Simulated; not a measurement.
Computed with an electronic-structure code, DFT PBE, scalar-relativistic, plane waves, PAW. Settings: cutoff 420 eV, Γ-centred meshes spaced at most about 0.3 Å⁻¹, and about 0.25 Å⁻¹ or finer for metals (2π included), Gaussian smearing. Spin is collinear.

These are static total energies at zero pressure.

Task: Order these relaxed structures of HfNbSe₄ by energy, lowest first, with the energy over the lowest of them.
A.
(parallel moments up to 1.5 μB)
```
Hf Nb Se
1.0
     2.65405   -4.32232    0.00000
     2.65405    4.32232    0.00000
     0.00000    0.00000    5.91267
Hf Nb Se
1 1 4
Direct
  0.00000 0.00000 0.50000
  0.50000 0.50000 0.00000
  0.16434 0.83566 0.00000
  0.83566 0.16434 0.00000
  0.00000 0.50000 0.50000
  0.50000 0.00000 0.50000
```

B.
(parallel moments up to 1.1 μB)
```
Hf Nb Se
1.0
     4.58462    0.00000    0.00000
     0.00000    4.58462    0.00000
     0.00000    0.00000    6.49095
Hf Nb Se
1 1 4
Direct
  0.00000 0.00000 0.50000
  0.50000 0.50000 0.00000
  0.50000 0.00000 0.24541
  0.50000 0.00000 0.75459
  0.00000 0.50000 0.75459
  0.00000 0.50000 0.24541
```

Result: B (0 meV/atom), A (732 meV/atom). Forms: B P4/mmm; A Cmmm. Counting Se atoms around Hf and Nb (those within 1.25 times the shortest such distance or 1.15 times the sum of covalent radii; a plus sign parts nearer from farther groups): B has Hf 8, Nb 8; A has Hf 4+4, Nb 6. Both come from invented guesses.

These runs have no spin–orbit coupling, which can matter for Hf. The magnetic state reached may not be the lowest. Cells relaxed within their symmetry can be saddle points. Some candidate types were left out of the draw beforehand, so a known form may be missing.
